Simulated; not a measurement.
**FeBiO₃ at a changed volume — quadrupolar parameters**

The cell is a refined structure from the COD, relaxed with PBE at fixed cell and then changed (volume scaled by 1.02, ions relaxed).

```cif
data_FeBiO3
_symmetry_space_group_name_H-M 'R3c:H'
_symmetry_Int_Tables_number 161
_cell_length_a 5.6139
_cell_length_b 5.6139
_cell_length_c 13.9442
_cell_angle_alpha 90.000
_cell_angle_beta 90.000
_cell_angle_gamma 120.000
loop_
_atom_site_label
_atom_site_type_symbol
_atom_site_symmetry_multiplicity
_atom_site_Wyckoff_symbol
_atom_site_fract_x
_atom_site_fract_y
_atom_site_fract_z
Fe Fe 6 a 0.6667 0.3333 0.3051
Bi Bi 6 a 0.0000 0.0000 0.1957
O O 18 b 0.0161 0.4350 0.2429
```

One atom of each set is listed; the run and its k-mesh use a cell of 10 atoms with edges of 5.61, 5.61, 5.67 Å.

The numbers come from a DFT calculation (PBE, plane waves and PAW, scalar-relativistic, collinear spin, 420 eV cutoff, Γ-centred 7×8×7 k-points, Fermi–Dirac smearing 0.02 eV). Start moments as typed (μB): 5 on each Fe, none on the rest. The program fits them to the shells of the files, so those used differ somewhat.

V_zz is the principal component of the electric field gradient with the largest magnitude, η = (V_xx − V_yy)/V_zz and C_Q = eQV_zz/h.

209Bi: I = 9/2, Q = -516.0 mb; ¹⁷O: I = 5/2, Q = -25.58 mb. Nuclear quadrupole moments: year-2017 set (Pyykkö).

```json
{"site": "Fe", "atoms": "2", "first shell": "6 O at 1.95–2.16 Å", "V_zz (10²¹ V/m²)": "2.90", "η": "0.00", "C_Q (MHz)": "–"}
{"site": "Bi", "atoms": "2", "first shell": "6 O at 2.31–2.49 Å", "V_zz (10²¹ V/m²)": "-19.44", "η": "0.00", "C_Q (MHz)": "243"}
{"site": "O", "atoms": "6", "first shell": "2 Fe at 1.95–2.16 Å, 2 Bi at 2.31–2.49 Å; also 1 Bi at 3.28 Å", "V_zz (10²¹ V/m²)": "-3.15", "η": "0.38", "C_Q (MHz)": "1.95"}
```

Fe has no stable isotope with a ground-state quadrupole moment in the table, so no C_Q is given.

The moments were started parallel, and the run ended with some of them reversed. Spin–orbit coupling is left out, which by the program's warning shifts gradients at and beside heavy atoms such as Bi by some per cent, and by up to a factor of two. With these PAW files V_zz is typically within 2 to 3 % of all-electron values, but misses above 10 % occur on Fe. The magnetic order is the one that the run reached from its start moments, not necessarily the measured one.

The relaxation (5 steps) took 2.4 min of wall time (9.2 min of CPU time) and 3.2 GiB at its peak, on 4 threads of AMD EPYC 9R45 96-Core Processor (Zen 5) (x86_64; 16 cores open to the job, memory cap 8.0 GiB, no GPU), a shared host with a load of 0.4 a core.
